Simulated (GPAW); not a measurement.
## CrF2 in GPAW: the effect of functional

CrF2:

```
Cr F
1.0
     3.03648    0.00000    0.00000
    -1.51824    2.62967    0.00000
     0.00000    0.00000    4.89848
Cr F
1 2
Direct
  0.00000 0.00000 0.00000
  0.33333 0.66667 0.25200
  0.66667 0.33333 0.74800
```

Measurements of this composition are mostly on another form, of space group No. 14.

Alike in all runs:

```yaml
Program: GPAW 26.7.0
Task: band structure
Cutoff: 800 eV
Basis: pw
k_mesh: 7 × 7 × 5
Occupations: fermi-dirac, width 0.05 eV
Spin: collinear spin, ferromagnetic start
Starting_moments: "[3.0, 0.0, 0.0] μB"
```

```tsv
functional	potentials or basis	pressure (GPa)	largest force (eV/Å)
LDA	the program's PAW data sets (release 1.2.1) made for this functional	?	?
PBEsol	PAW data sets generated in the run's folder for this functional	-4.1	1.24
RPBE	the program's PAW data sets (release 1.2.1) made for this functional	4.3	0.83
revPBE	the program's PAW data sets (release 1.2.1) made for this functional	3.4	0.88
```

Question: What does the run with functional LDA give?

Answer: Pressure -9.8 GPa; largest force 1.57 eV/Å.

Caveats: a cell with one magnetic atom can't hold antiferromagnetic order, which such compounds often take; forces of over 1 eV/Å show positions far from the minimum, so gaps and moduli don't describe the material at rest (some runs).

Runs at the PBE level aren't shown here.

Wall times with 3 atoms in the input: LDA band structure, 53 s; revPBE band structure, 56 s; RPBE band structure, 56 s; PBEsol band structure, 60 s. They ran on one thread of Intel Xeon 6975P-C (Granite Rapids). This isn't a like-for-like benchmark. The hosts were shared with other jobs, which can slow a run.
